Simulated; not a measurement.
Calculated with an electronic-structure code: FeBrO, relaxation

Input:

```yaml
crystal:
  lattice:
    - [3.888869, -0.003715, -0.001572]
    - [-0.003269, 3.427459, -0.012175]
    - [-0.003206, -0.028223, 7.899957]
  atoms:
    - { symbol: Fe, position: [0.000294, 0.486327, 0.091166], spin: 4.0 }
    - { symbol: Fe, position: [0.485772, 0.026023, 0.906268], spin: -4.0 }
    - { symbol: O, position: [0.9957, 0.994603, 0.913663] }
    - { symbol: O, position: [0.494795, 0.483114, 0.079701] }
    - { symbol: Br, position: [0.011766, 0.997165, 0.310627] }
    - { symbol: Br, position: [0.486346, 0.512549, 0.710018] }
kpoints:
  mp_grid: { grid: [5, 5, 3], shift: [0.0, 0.5, 0.0] }
magnetization:
  spin_polarized: true
scf:
  occupations: { method: cold, width: 0.1007 }
  lower_state_search: "off"
hamiltonian:
  pseudopotentials: { kind: paw }
  xc: pbe
  hubbard:
    projectors: atomic
    sites: [{ species: Fe, l: d, u: 2.37, j: 0.74 }]
basis:
  ecutwfc: 420
  fft_grid_basis: typed
relax:
  max_steps: 60
  cell: { p_target: 0.0 }
output:
  forces: true
  stress: true
  eigenvalues: true
  bader: false
  populations: true
  elf: true
  write_potential: true
  volumetric_format: npy
  dos:
    e_range: [-12, 8]
    de: 0.05
    projected: { site_lists: { Br: [Br], Fe: [Fe], O: [O] } }
checkpoint:
  read: saved_state
```

Launch command:

```bash
dft run input.yaml --threads 2 --pin off --max-ram 4096MiB --backend cpu --events-out ev --progress --plain --runs-dir out
```

Origin of the cell: a cell with some sites substituted, so it need not be a known compound.

The saved state is a converged single point of the same cell. Its moments changed on the way.

Steps («new basis» is an SCF on plane waves selected anew at the same cell):

```tsv
step	ΔF (meV/atom)	max force component (eV/Å)	P (GPa)	volume (Å³)	SCF iterations	step was
1	0.0	2.104	5.44	105.30	14	accepted
2	-106.1	0.790	0.86	107.46	22	accepted
3	-133.7	0.339	-1.16	113.13	33	accepted
4	-195.3	0.635	2.44	110.64	110	accepted
5	-201.4	0.384	1.42	111.44	11	accepted
6	-206.8	0.401	0.04	114.73	9	accepted
7	-211.3	0.081	0.00	112.62	9	accepted
8	-211.3	0.023	-0.03	113.32	7	accepted
9	-211.5	0.002	0.01	113.21	7	accepted
10	-217.1	0.002	0.47	113.21	11	new basis
11	-218.4	0.036	0.21	115.31	7	accepted
12	-218.5	0.023	0.11	117.99	8	accepted
13	-218.2	0.030	-0.11	118.84	7	accepted
14	-218.2	0.003	0.00	118.78	7	accepted
15	-220.5	0.004	0.05	118.78	10	new basis
16	-220.5	0.006	0.03	119.98	8	accepted
17	-220.1	0.007	0.02	121.65	9	accepted
18	-220.1	0.002	-0.01	121.70	7	accepted
19	-221.0	0.002	0.00	121.70	9	new basis
20	-221.0	0.002	0.02	122.18	8	accepted
21	-220.8	0.002	0.01	123.07	12	accepted
22	-221.1	0.002	0.01	123.07	10	new basis
```

Step 1, with forces in eV/Å:

```xyz
6
Lattice="3.889 -0.004 -0.002 -0.003 3.427 -0.012 -0.003 -0.028 7.900" Properties=species:S:1:pos:R:3:forces:R:3 pbc="T T T" step=1
Fe   -0.001    1.664    0.714   -0.269    0.170   -0.473
Fe    1.886    0.062    7.158    0.303   -0.708    0.593
O     3.866    3.379    7.204   -0.297    0.175    1.509
O     1.922    1.652    0.623    0.278    0.117   -0.695
Br    0.042    3.409    2.442   -0.103   -0.153    1.169
Br    1.887    1.735    5.602    0.089    0.398   -2.104
```

Step 2, with forces in eV/Å:

```xyz
6
Lattice="3.879 0.001 -0.022 0.001 3.427 -0.012 -0.044 -0.027 8.084" Properties=species:S:1:pos:R:3:forces:R:3 pbc="T T T" step=2
Fe    0.004    1.669    0.796   -0.132    0.066    0.167
Fe    1.852    0.053    7.238    0.196   -0.362    0.273
O     3.824    3.395    7.501   -0.145    0.041    0.668
O     1.928    1.651    0.535    0.078   -0.043   -0.790
Br   -0.016    3.403    2.655    0.006   -0.041    0.143
Br    1.879    1.742    5.527   -0.004    0.339   -0.461
```

Step 3, with forces in eV/Å:

```xyz
6
Lattice="3.845 0.002 -0.020 0.002 3.475 -0.022 -0.041 -0.049 8.466" Properties=species:S:1:pos:R:3:forces:R:3 pbc="T T T" step=3
Fe   -0.001    1.695    0.848   -0.098    0.019    0.339
Fe    1.846    0.012    7.578    0.086    0.041    0.249
O     3.794    3.420    8.026   -0.045   -0.061   -0.166
O     1.911    1.683    0.383    0.048   -0.198   -0.321
Br   -0.023    3.451    2.728    0.019   -0.012   -0.106
Br    1.872    1.761    5.804   -0.010    0.211    0.005
```

Step 4, with forces in eV/Å:

```xyz
6
Lattice="3.803 0.002 -0.010 0.002 3.416 -0.032 -0.020 -0.072 8.517" Properties=species:S:1:pos:R:3:forces:R:3 pbc="T T T" step=4
Fe   -0.013    1.649    0.895   -0.025    0.282    0.272
Fe    1.857    0.005    7.618    0.071   -0.253   -0.130
O     3.773    3.317    8.081   -0.093   -0.153    0.383
O     1.886    1.644    0.340    0.045    0.395    0.347
Br   -0.020    3.376    2.784    0.009    0.023   -0.238
Br    1.876    1.751    5.794   -0.007   -0.294   -0.635
```

Step 5, with forces in eV/Å:

```xyz
6
Lattice="3.801 0.001 -0.005 0.001 3.405 -0.032 -0.009 -0.070 8.612" Properties=species:S:1:pos:R:3:forces:R:3 pbc="T T T" step=5
Fe   -0.017    1.654    0.931   -0.004    0.232   -0.051
Fe    1.868   -0.003    7.699    0.043   -0.266   -0.134
O     3.778    3.302    8.218   -0.054   -0.121    0.206
O     1.884    1.638    0.327    0.021    0.384    0.384
Br   -0.012    3.376    2.805   -0.002    0.011   -0.146
Br    1.879    1.740    5.831   -0.004   -0.241   -0.259
```

Step 6, with forces in eV/Å:

```xyz
6
Lattice="3.834 -0.002 0.002 -0.002 3.475 -0.015 0.005 -0.032 8.613" Properties=species:S:1:pos:R:3:forces:R:3 pbc="T T T" step=6
Fe   -0.017    1.732    0.917   -0.013    0.077   -0.172
Fe    1.897   -0.009    7.723    0.045   -0.040    0.119
O     3.821    3.420    8.284   -0.033   -0.087   -0.152
O     1.901    1.680    0.376    0.006    0.201   -0.116
Br   -0.003    3.485    2.726   -0.012   -0.041    0.401
Br    1.896    1.752    5.865    0.007   -0.111   -0.080
```

Step 7, with forces in eV/Å:

```xyz
6
Lattice="3.827 0.000 -0.003 0.000 3.447 -0.001 -0.007 0.000 8.537" Properties=species:S:1:pos:R:3:forces:R:3 pbc="T T T" step=7
Fe   -0.015    1.727    0.927    0.000   -0.010    0.071
Fe    1.887    0.005    7.642    0.020   -0.003   -0.081
O     3.805    3.438    8.204    0.001    0.023   -0.002
O     1.900    1.716    0.358   -0.022    0.010    0.025
Br   -0.030    3.448    2.805    0.015   -0.001   -0.078
Br    1.905    1.733    5.764   -0.014   -0.021    0.066
```

Step 8, with forces in eV/Å:

```xyz
6
Lattice="3.821 0.000 0.022 0.000 3.451 -0.011 0.045 -0.023 8.594" Properties=species:S:1:pos:R:3:forces:R:3 pbc="T T T" step=8
Fe   -0.021    1.730    0.925    0.001   -0.005    0.003
Fe    1.943   -0.026    7.707    0.007   -0.001    0.001
O     3.852    3.425    8.275   -0.018    0.002   -0.005
O     1.893    1.725    0.368    0.011    0.003    0.004
Br    0.001    3.458    2.788   -0.023    0.001    0.001
Br    1.924    1.695    5.834    0.022    0.000   -0.004
```

Step 10, with forces in eV/Å:

```xyz
6
Lattice="3.821 0.000 0.002 0.000 3.450 -0.006 0.004 -0.012 8.588" Properties=species:S:1:pos:R:3:forces:R:3 pbc="T T T" step=10
Fe   -0.017    1.727    0.928    0.001   -0.001   -0.002
Fe    1.898   -0.013    7.691   -0.001    0.000    0.002
O     3.808    3.437    8.253    0.001    0.001   -0.002
O     1.894    1.725    0.362   -0.001    0.000    0.002
Br   -0.017    3.453    2.793    0.000    0.000    0.002
Br    1.898    1.709    5.820    0.000    0.001   -0.002
```

Step 11, with forces in eV/Å:

```xyz
6
Lattice="3.816 0.000 0.002 0.000 3.446 -0.004 0.004 -0.007 8.771" Properties=species:S:1:pos:R:3:forces:R:3 pbc="T T T" step=11
Fe   -0.017    1.724    0.935    0.000   -0.001    0.023
Fe    1.896   -0.009    7.868    0.000    0.001   -0.023
O     3.804    3.438    8.435    0.000    0.000    0.013
O     1.892    1.723    0.365   -0.001    0.000   -0.013
Br   -0.017    3.449    2.809    0.000    0.000   -0.036
Br    1.897    1.712    5.989    0.000    0.000    0.036
```

Step 12, with forces in eV/Å:

```xyz
6
Lattice="3.811 0.000 0.003 0.000 3.451 -0.004 0.006 -0.006 8.971" Properties=species:S:1:pos:R:3:forces:R:3 pbc="T T T" step=12
Fe   -0.017    1.726    0.936    0.005    0.003    0.018
Fe    1.896   -0.007    8.069   -0.005   -0.001   -0.023
O     3.801    3.444    8.639    0.003    0.002    0.014
O     1.889    1.726    0.362   -0.003   -0.001    0.008
Br   -0.018    3.454    2.809    0.000    0.000   -0.015
Br    1.898    1.717    6.193   -0.001   -0.002   -0.002
```

Step 13, with forces in eV/Å:

```xyz
6
Lattice="3.816 0.000 0.002 0.000 3.451 -0.004 0.005 -0.006 9.026" Properties=species:S:1:pos:R:3:forces:R:3 pbc="T T T" step=13
Fe   -0.017    1.726    0.939    0.001    0.001   -0.025
Fe    1.897   -0.007    8.120   -0.001    0.000    0.030
O     3.805    3.444    8.694    0.002    0.000    0.003
O     1.892    1.725    0.364   -0.002    0.002   -0.013
Br   -0.018    3.454    2.811    0.000   -0.002   -0.004
Br    1.899    1.717    6.244    0.000   -0.002    0.009
```

Step 22, with forces in eV/Å:

```xyz
6
Lattice="3.812 0.000 0.000 0.000 3.447 -0.002 0.001 0.000 9.367" Properties=species:S:1:pos:R:3:forces:R:3 pbc="T T T" step=22
Fe   -0.016    1.724    0.942    0.000    0.000   -0.002
Fe    1.891    0.000    8.460    0.000    0.000    0.002
O     3.796    3.447    9.037    0.000    0.000    0.000
O     1.890    1.724    0.363    0.000    0.000    0.001
Br   -0.016    3.449    2.817    0.000    0.000    0.002
Br    1.891    1.722    6.583    0.000    0.000   -0.002
```

```yaml
Free_energy_lowered_by: 221.1 meV/atom
Volume_change: 16.88 %
Final_pressure: 0.01 GPa
Relaxation_steps_listed: 22
Site_moments_at_the_end_small_spheres_which_read_low: Fe1 +3.7, Fe2 -3.7 μB
Total_moment: 0.00 μB
```

Caveats: a starting moment was lost; no dispersion correction, so spacings can come out too large where layers or molecules are weakly bound; the magnetic state was chosen at the start cell and may not be the lowest after relaxing; the program can leave such a cell on a higher state.

It ran for 14 min on 2 threads of Arm Neoverse V1, with other jobs on the host, peak memory 0.98 GiB, from a saved density.
